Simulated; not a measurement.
## Levels of theory for Sn3GeO4 (litharge sites, Pmm2)

All numbers come from a plane-wave code. The calculation is non-magnetic, and the structure need not be a phase that has been made.

Sn3GeO4 on the sites of the litharge structure (relaxed group Pmm2), relaxed with r2SCAN+rVV10. The symmetry is Pmm2 (No. 25, orthorhombic); a = 3.856 Å, b = 7.218 Å, c = 4.689 Å in the conventional setting, 16.31 Å³ an atom. Sn is surrounded by 4 O at 2.23–2.24 Å; Sn is surrounded by 4 O at 2.18–2.23 Å; O is surrounded by 1 Ge at 2.01 Å and 3 Sn at 2.23–2.24 Å; O is surrounded by 4 Sn at 2.20–2.23 Å; Ge is surrounded by 4 O at 2.01–2.12 Å; O is surrounded by 2 Ge at 2.12 Å and 2 Sn at 2.18 Å.

```cif
data_structure
_symmetry_space_group_name_H-M 'Pmm2'
_symmetry_Int_Tables_number 25
_cell_length_a 3.8557
_cell_length_b 7.2178
_cell_length_c 4.6893
_cell_angle_alpha 90.000
_cell_angle_beta 90.000
_cell_angle_gamma 90.000
_cell_volume 130.50
loop_
_atom_site_label
_atom_site_type_symbol
_atom_site_symmetry_multiplicity
_atom_site_Wyckoff_symbol
_atom_site_fract_x
_atom_site_fract_y
_atom_site_fract_z
_atom_site_occupancy
Sn1 Sn 1 c 0.50000 0.00000 0.75179 1
Sn2 Sn 2 g 0.00000 0.25599 0.24445 1
O1 O 2 h 0.50000 0.26242 0.00608 1
O2 O 1 a 0.00000 0.00000 0.99163 1
Ge1 Ge 1 d 0.50000 0.50000 0.78354 1
O3 O 1 b 0.00000 0.50000 0.97199 1
```

On this one geometry the levels give:
```json
{"level": "PBE", "k mesh": "6×4×6", "gap (eV)": "0.12", "kind": "indirect", "edges": "Y–Γ (0.40) → X", "least direct gap (eV)": "1.84"}
{"level": "PBE+SOC", "k mesh": "6×4×6", "gap (eV)": "0.11", "kind": "indirect", "edges": "Y–Γ (0.39) → X", "least direct gap (eV)": "1.83"}
{"level": "r2SCAN", "k mesh": "6×4×6", "gap (eV)": "0.29", "kind": "indirect", "edges": "Y–Γ (0.50) → X", "least direct gap (eV)": "2.16"}
{"level": "HSE06", "k mesh": "4×2×4", "gap (eV)": "0.56", "kind": "indirect", "edges": "Y–Γ (0.39) → X", "least direct gap (eV)": "2.53"}
```
All runs use a smearing of 0.02 eV.
Wave cutoffs: 420 eV, 500 eV (r2SCAN).
Points off the special ones are mesh points or PBE's searched band edges, reused at the other levels.

HSE06 gives an indirect gap of 0.56 eV, from Y–Γ (0.39 of the way from Y) to X; the least direct gap is 2.53 eV at X. Spin-orbit coupling changes the PBE gap by -0.01 eV, to 0.11 eV.

r2SCAN covers 38 % of the step from PBE to HSE06. For gaps to 0.1 eV, spin-orbit coupling (up to 0.01 eV here) can be left out. Among these functionals the gap stays indirect.

Only the levels marked +SOC include spin-orbit coupling.

Gaps or overlaps of about a tenth of an eV are at the limit of these meshes: between the points read a gap can be smaller or closed.

The meshes of the hybrids are coarse, so their gaps aren't converged to the digits shown.

Timing: 6 timed runs behind this (inputs of 8 atoms) needed 24 s to 5 min of wall time each (median 70 s), on 2 threads of AMD EPYC 7R13 (Zen 3), plus one NVIDIA H100 GPU for 2 of the runs. For example: PBE band structure, 26 s on 2 threads; r2SCAN single point, 34 s on 2 threads; HSE06 single point, 1.8 min on one NVIDIA H100 GPU, with 2 threads; r2SCAN+rVV10 relaxation, 5 min on 2 threads. Launch command of the longest: `dft run input.yaml --threads 2 --pin off --max-ram 29491MiB --backend cpu --events-out ev --progress --plain --runs-dir out`. Each time covers all that its run computed. The hosts were shared, and the program was a development build.
